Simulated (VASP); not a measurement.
# Cl: kinetic-energy density

Cl, Cmce (no. 64), 4 atoms in the cell. PBE; PAW potentials Cl (PBE set).

## Input

INCAR:
```
SYSTEM = Cl
PREC = Accurate ; ENCUT = 520
EDIFF = 1E-7 ; ISMEAR = 0
SIGMA = 0.02 ; LREAL = .FALSE.
LASPH = .TRUE. ; ALGO = Normal
NELM = 100 ; ISIF = 2
LWAVE = .FALSE. ; LCHARG = .TRUE.
LTAU = .TRUE.
```

KPOINTS:
```
k-points
0
Gamma
  6 6 3
```

POSCAR:
```
Cl
1.0
    3.1450000000     -2.2500000000      0.0000000000
    3.1450000000      2.2500000000      0.0000000000
    0.0000000000      0.0000000000      8.2100000000
Cl
4
Direct
    0.3700000000      0.6300000000      0.4000000000
    0.1300000000      0.8700000000      0.9000000000
    0.6300000000      0.3700000000      0.6000000000
    0.8700000000      0.1300000000      0.1000000000
```

Commands:
```
cat potpaw_PBE.64/Cl/POTCAR > POTCAR
mpirun -np 1 vasp_std > vasp.out
```

## Result

- Kinetic energy of the pseudo orbitals (eV): 692.72

VASP 6.6.1 took 37 s on 1 core (Intel Xeon Platinum 8488C (Sapphire Rapids)), a shared host.
